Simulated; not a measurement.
Level of theory: DFT PBE, scalar-relativistic, plane waves, PAW. All cells share a 420 eV cutoff and Γ-centred k meshes spaced at most about 0.3 Å⁻¹ (2π included). No spin polarisation.

All energies are static (0 K, no zero-point motion).

Compare these two cells of RbIn3Cl4, each relaxed at this level.

A.

```
CELL_PARAMETERS angstrom
-3.25910 3.25910 6.51841
3.25910 -3.25910 6.51841
3.25910 3.25910 -6.51841
ATOMIC_POSITIONS crystal
Rb 0.00000 0.00000 0.00000
In 0.25000 0.75000 0.50000
In 0.50000 0.50000 0.00000
In 0.75000 0.25000 0.50000
Cl 0.00000 0.50000 0.50000
Cl 0.25368 0.25368 0.00000
Cl 0.50000 0.00000 0.50000
Cl 0.74632 0.74632 0.00000
```

B.

```
CELL_PARAMETERS angstrom
6.51818 0.00000 0.00000
0.00000 6.51818 0.00000
0.00000 0.00000 6.51818
ATOMIC_POSITIONS crystal
Rb 0.00000 0.00000 0.00000
In 0.00000 0.50000 0.50000
In 0.50000 0.00000 0.50000
In 0.50000 0.50000 0.00000
Cl 0.50000 0.00000 0.00000
Cl 0.00000 0.50000 0.00000
Cl 0.00000 0.00000 0.50000
Cl 0.50000 0.50000 0.50000
```

Question: Which placement of the atoms is lower in energy, and by how much?

Answer: They are level within the accuracy (under 1 meV/atom apart). The two share one framework of sites and differ in which element sits where. A has space group I4/mmm (No. 139), 34.6 Å³/atom and a gap of 1.96 eV on its mesh; B has space group Pm-3m (No. 221), 34.6 Å³/atom and a gap of 1.66 eV. Counting Cl atoms around In and Rb (those within 1.25 times the shortest such distance or 1.15 times the sum of covalent radii; the shortest distance is added where it is long for a bond; a slash parts the counts of unlike sites), A has Rb 6, In 6 from 3.2 Å/6 from 3.3 Å and B has Rb 6, In 6 from 3.3 Å. Both come from invented guesses.

Kohn–Sham gaps at this level usually fall short of measured ones. Cells relaxed within their symmetry can be saddle points.
